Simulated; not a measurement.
The system is TiO.

```
Ti O
1.0
     0.00000    2.46929    2.46929
     2.46929    0.00000    2.46929
     2.46929    2.46929    0.00000
Ti O
1 1
Cartesian
  0.0000 0.0000 0.0000
  1.2346 1.2346 1.2346
```

The cell comes from a database or a generator and needn't be the stable form of this composition.

```yaml
Program: an electronic-structure code
Task: relaxation of cell and atoms
Functional: PBE0
Potentials_or_basis: built-in PAW
Cutoff: "420 eV (not typed: the program's choice for these potentials)"
k_mesh: 5 × 5 × 5
Occupations: fermi-dirac, width 0.05 eV
Spin: no spin polarisation
```

At the start: volume 15.06 Å³/atom.

Task: Where does the relaxation end?

Result: It ends after 8 steps and the volume is 12.19 Å³/atom (-19.1 %); space group F-43m (No. 216, to 0.05 Å).

The path:
```
step  energy change (eV)  largest force (eV/Å)  volume (Å³)
   1              0.0000                0.0000        30.11
   2             -0.5169                0.0000        25.92
   3             -0.5627                0.0000        23.80
   4             -0.5707                0.0000        24.48
   5             -0.5710                0.0000        24.42
   6             -0.5667                0.0000        24.42
   7             -0.5668                0.0000        24.37
   8             -0.5667                0.0000        24.37
```

Final structure:
```yaml
crystal:
  lattice:
    - [0.00000, 2.30119, 2.30119]
    - [2.30119, 0.00000, 2.30119]
    - [2.30119, 2.30119, 0.00000]
  atoms:
    - { symbol: Ti, position: [0.00000, 0.00000, 0.00000] }
    - { symbol: O, position: [0.25000, 0.25000, 0.25000] }
```

Caveat: the k mesh is coarse (spacing up to 0.44 Å⁻¹), so the values aren't converged, least of all with exact exchange; the volume moved by over 15 %; the plane-wave basis is chosen anew once the cell has moved, so the energies of steps on either side of that aren't comparable; the pressure holds a Pulay correction of +0.4 GPa for the finite cutoff; the PAW data sets come from PBE, with cores solved anew for the run's functional, which leaves a small shift of forces and pressure.

The PBE0 cell relaxation behind this (2 atoms in its input) needed 65 s of wall time on one NVIDIA H100 GPU, with 2 threads of AMD EPYC 7R13 (Zen 3). The host was shared, and the program was a development build.
